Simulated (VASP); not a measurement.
**MgTe in VASP 6.6.1, single-point calculation**

INCAR

```
NELM = 59
IBRION = -1
PREC = Accurate
NSW = 0
LWAVE = .FALSE.
SIGMA = 0.01
LCHARG = .FALSE.
NBANDS = 11
ISMEAR = 0
LASPH = .TRUE.
EDIFF = 1E-7
LREAL = .FALSE.
METAGGA = MS2
ENCUT = 520
ISIF = 2
```

KPOINTS

```
KPOINTS created by Atomic Simulation Environment
0
Gamma
8 8 8
0 0 0
```

POSCAR

```
Mg Te
 1.0000000000000000
    -0.0000000000000000    2.9754042771491207    2.9754042771491207
     2.9754042771491207   -0.0000000000000000    2.9754042771491207
     2.9754042771491207    2.9754042771491207    0.0000000000000000
 Mg  Te
   1   1
Cartesian
 -0.0000000000000000 -0.0000000000000000  0.0000000000000000
  2.9754042771491203  2.9754042771491203  2.9754042771491203
```

The recommended PBE PAW datasets give the neutral cell 8 valence electrons.

Command

```
mpirun -np 1 vasp_std
```

OSZICAR

```
N       E                     dE             d eps       ncg     rms          rms(c)
DAV:   1     0.137181058730E+02    0.13718E+02   -0.30729E+03   654   0.548E+02
DAV:   2    -0.996898179676E+01   -0.23687E+02   -0.22547E+02   792   0.823E+01
DAV:   3    -0.109957625497E+02   -0.10268E+01   -0.10251E+01   811   0.187E+01
DAV:   4    -0.110035762951E+02   -0.78137E-02   -0.78132E-02   721   0.192E+00
DAV:   5    -0.110037007761E+02   -0.12448E-03   -0.12448E-03   745   0.243E-01    0.690E+00
DAV:   6    -0.568606301454E+01    0.53176E+01   -0.20531E+00   638   0.117E+01    0.334E+00
DAV:   7    -0.565333049913E+01    0.32733E-01   -0.21825E-01   728   0.240E+00    0.111E+00
DAV:   8    -0.567520314525E+01   -0.21873E-01   -0.50937E-02   665   0.140E+00    0.588E-01
DAV:   9    -0.567742724416E+01   -0.22241E-02   -0.32840E-03   725   0.372E-01    0.245E-01
DAV:  10    -0.567850368666E+01   -0.10764E-02   -0.58780E-03   683   0.500E-01    0.232E-01
DAV:  11    -0.567860492652E+01   -0.10124E-03   -0.33846E-04   715   0.128E-01    0.168E-01
DAV:  12    -0.567858373533E+01    0.21191E-04   -0.14797E-04   679   0.611E-02    0.141E-01
DAV:  13    -0.567859424116E+01   -0.10506E-04   -0.42902E-05   659   0.448E-02    0.162E-02
DAV:  14    -0.567859414777E+01    0.93384E-07   -0.10412E-06   746   0.657E-03    0.868E-03
DAV:  15    -0.567859446675E+01   -0.31897E-06   -0.70912E-07   668   0.426E-03    0.956E-04
DAV:  16    -0.567859445436E+01    0.12387E-07   -0.25037E-08   334   0.992E-04
   1 F= -.56785945E+01 E0= -.56785945E+01  d E =-.134273E-17
```

Standard output (part)

```
POSCAR found type information on POSCAR MgTe
 POSCAR found :  2 types and       2 ions
 LDA part: xc-table for (None), standard interpolation
 POSCAR, INCAR and KPOINTS ok, starting setup
 WAVECAR not read
 entering main loop
```

From OUTCAR

```
k-points           NKPTS =     29   k-points in BZ     NKDIM =     29   number of bands    NBANDS=     11

   NELECT =       8.0000    total number of electrons

   dimension x,y,z NGX =    32 NGY =   32 NGZ =   32
   dimension x,y,z NGXF=    64 NGYF=   64 NGZF=   64

  energy-cutoff  :      520.00
  volume of cell :       52.68
      direct lattice vectors                 reciprocal lattice vectors
     0.000000000  2.975404277  2.975404277    -0.168044391  0.168044391  0.168044391
     2.975404277  0.000000000  2.975404277     0.168044391 -0.168044391  0.168044391
     2.975404277  2.975404277  0.000000000     0.168044391  0.168044391 -0.168044391

 k-points in reciprocal lattice and weights: KPOINTS created by Atomic Simulation Env
   0.00000000  0.00000000  0.00000000       0.002
   0.12500000  0.00000000  0.00000000       0.016
   0.25000000  0.00000000  0.00000000       0.016
   0.37500000  0.00000000  0.00000000       0.016
   0.50000000  0.00000000  0.00000000       0.008
   0.12500000  0.12500000  0.00000000       0.012
   0.25000000  0.12500000  0.00000000       0.047
   0.37500000  0.12500000  0.00000000       0.047
   ...

 E-fermi :   4.3907

 k-point     1 :       0.0000    0.0000    0.0000
  band No.  band energies     occupation
      1      -7.1283      2.00000
      2       4.3351      2.00000
      3       4.3351      2.00000
      4       4.3351      2.00000
      5       7.1872      0.00000
      6      10.6763      0.00000
      7      10.6763      0.00000
      8      10.6763      0.00000
      9      12.7451      0.00000
     10      12.7451      0.00000
     11      13.1983      0.00000

 k-point     2 :       0.1250    0.0000    0.0000
  band No.  band energies     occupation
      1      -6.9936      2.00000
      2       3.1935      2.00000
      3       4.2467      2.00000
      4       4.2467      2.00000
      5       7.9913      0.00000
      6      10.4947      0.00000
      7      10.8291      0.00000
      8      10.8291      0.00000
      9      11.6015      0.00000
     10      11.6015      0.00000
     11      12.7649      0.00000

 k-point     3 :       0.2500    0.0000    0.0000
  band No.  band energies     occupation
      1      -6.6253      2.00000
      2       1.4377      2.00000
      3       4.0570      2.00000
      4       4.0570      2.00000
      5       8.2562      0.00000
      6       9.9883      0.00000
      7       9.9883      0.00000
      8      11.3150      0.00000
      9      12.1934      0.00000
     10      12.3876      0.00000
     11      12.3876      0.00000

 k-point     4 :       0.3750    0.0000    0.0000
  band No.  band energies     occupation
      1      -6.1663      2.00000
      2       0.0416      2.00000
      3       3.8937      2.00000
      4       3.8937      2.00000
      5       8.0302      0.00000
      6       9.2798      0.00000
      7       9.2798      0.00000
      8      11.1211      0.00000
      9      13.7129      0.00000
     10      14.0640      0.00000
     11      14.0640      0.00000

 k-point     5 :       0.5000    0.0000    0.0000
  band No.  band energies     occupation
      1      -5.9328      2.00000
      2      -0.5161      2.00000
      3       3.8321      2.00000
      4       3.8322      2.00000
      5       7.9324      0.00000
      6       9.0359      0.00000
      7       9.0359      0.00000
      8      10.9061      0.00000
      9      15.0721      0.00000
     10      15.9401      0.00000
     11      15.9401      0.00000

 ...

  Total       -0.2944586     -0.2944586     -0.2944586      0.0000000      0.0000000     -0.0000000
  in kB       -8.9550281     -8.9550281     -8.9550281      0.0000000      0.0000000     -0.0000000
  external PRESSURE =      -8.9550281 kB  Pullay stress =       0.0000000 kB

 POSITION                                       TOTAL-FORCE (eV/Angst)
 -----------------------------------------------------------------------------------
      0.00000      0.00000      0.00000        -0.000000     -0.000000     -0.000000
      2.97540      2.97540      2.97540         0.000000      0.000000      0.000000
 -----------------------------------------------------------------------------------
    total drift:                               -0.000000     -0.000000      0.000000

  FREE ENERGIE OF THE ION-ELECTRON SYSTEM (eV)
  ---------------------------------------------------
  free  energy   TOTEN  =        -5.6785944544 eV

  energy  without entropy=       -5.6785944544  energy(sigma->0) =       -5.67859445
```

It converged. Results: gap between bands v and c on the k mesh 0.73 eV; least direct gap on the k mesh 2.55 eV; pressure -0.9 GPa. Band v is the last that the valence electrons fill when counted band by band, and c is the next.

On sound settings PBEsol gives a gap of 0.42 eV on its mesh and a pressure of -1.1 GPa for the intended cell.

The run took about 42 s on one core of a shared host (Intel Xeon Platinum 8488C) and held 0.19 GiB at most.
